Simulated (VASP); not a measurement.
YN in VASP 6.6.1, single-point calculation

INCAR

```
ISIF = 2
EDIFF = 1E-7
LREAL = .FALSE.
PREC = Accurate
GGA = PE
NELM = 120
LWAVE = .FALSE.
ENCUT = 520
IBRION = -1
LASPH = .TRUE.
LMAXMIX = 6
NSW = 0
ISMEAR = 0
SIGMA = 0.3
LCHARG = .FALSE.
ISYM = 1
NBANDS = 15
```

KPOINTS

```
KPOINTS created by Atomic Simulation Environment
0
Gamma
10 10 10
0 0 0
```

POSCAR

```
Y  N
 1.0000000000000000
     0.0240291334000000    2.4475967945999999    2.4475967945999999
     2.4475967945999999    0.0240291334000000    2.4475967945999999
     2.4475967945999999    2.4475967945999999    0.0240291334000000
 Y   N
   1   1
Cartesian
  0.0000000000000000  0.0000000000000000  0.0000000000000000
  2.4596113612999999  2.4596113612999999  2.4596113612999999
```

The recommended PBE PAW datasets give the neutral cell 16 valence electrons.

Command

```
mpirun -np 1 vasp_std
```

Q: Predict the outcome of this run.

A: It converged. Results: gap between bands v and c on the k mesh 0.15 eV; least direct gap on the k mesh 0.53 eV; pressure 3.4 GPa. Band v is the last that the valence electrons fill when counted band by band, and c is the next.

OSZICAR

```
N       E                     dE             d eps       ncg     rms          rms(c)
DAV:   1     0.527879211957E+02    0.52788E+02   -0.83700E+03  3488   0.107E+03
DAV:   2    -0.188736013275E+02   -0.71662E+02   -0.65431E+02  4798   0.229E+02
DAV:   3    -0.218606305087E+02   -0.29870E+01   -0.29702E+01  4364   0.401E+01
DAV:   4    -0.219118259477E+02   -0.51195E-01   -0.51177E-01  4263   0.510E+00
DAV:   5    -0.219125640192E+02   -0.73807E-03   -0.73806E-03  4222   0.526E-01    0.321E+01
DAV:   6    -0.184776389636E+02    0.34349E+01   -0.87826E+00  3830   0.247E+01    0.338E+01
DAV:   7    -0.182469813211E+02    0.23066E+00   -0.54743E-01  4448   0.650E+00    0.242E+01
DAV:   8    -0.182430124287E+02    0.39689E-02   -0.24620E-01  5313   0.442E+00    0.992E+00
DAV:   9    -0.182193464576E+02    0.23666E-01   -0.36836E-02  4816   0.196E+00    0.176E+00
DAV:  10    -0.182198457823E+02   -0.49932E-03   -0.40315E-03  3914   0.559E-01    0.420E-01
DAV:  11    -0.182198635032E+02   -0.17721E-04   -0.22980E-04  4497   0.132E-01    0.274E-01
DAV:  12    -0.182198570887E+02    0.64145E-05   -0.19337E-05  4432   0.371E-02    0.766E-02
DAV:  13    -0.182198580064E+02   -0.91768E-06   -0.12795E-06  3683   0.113E-02    0.847E-03
DAV:  14    -0.182198580942E+02   -0.87832E-07   -0.11993E-07  3438   0.296E-03
   1 F= -.18219858E+02 E0= -.18218539E+02  d E =-.263847E-02
```

On sound settings PBE gives a gap of 0.15 eV on its mesh and a pressure of 3.4 GPa for the intended cell.

Cost: the VASP run behind this (2 atoms in its input) took 56 s of wall time on one MPI rank of Intel Xeon Platinum 8488C. The host was shared with other jobs.
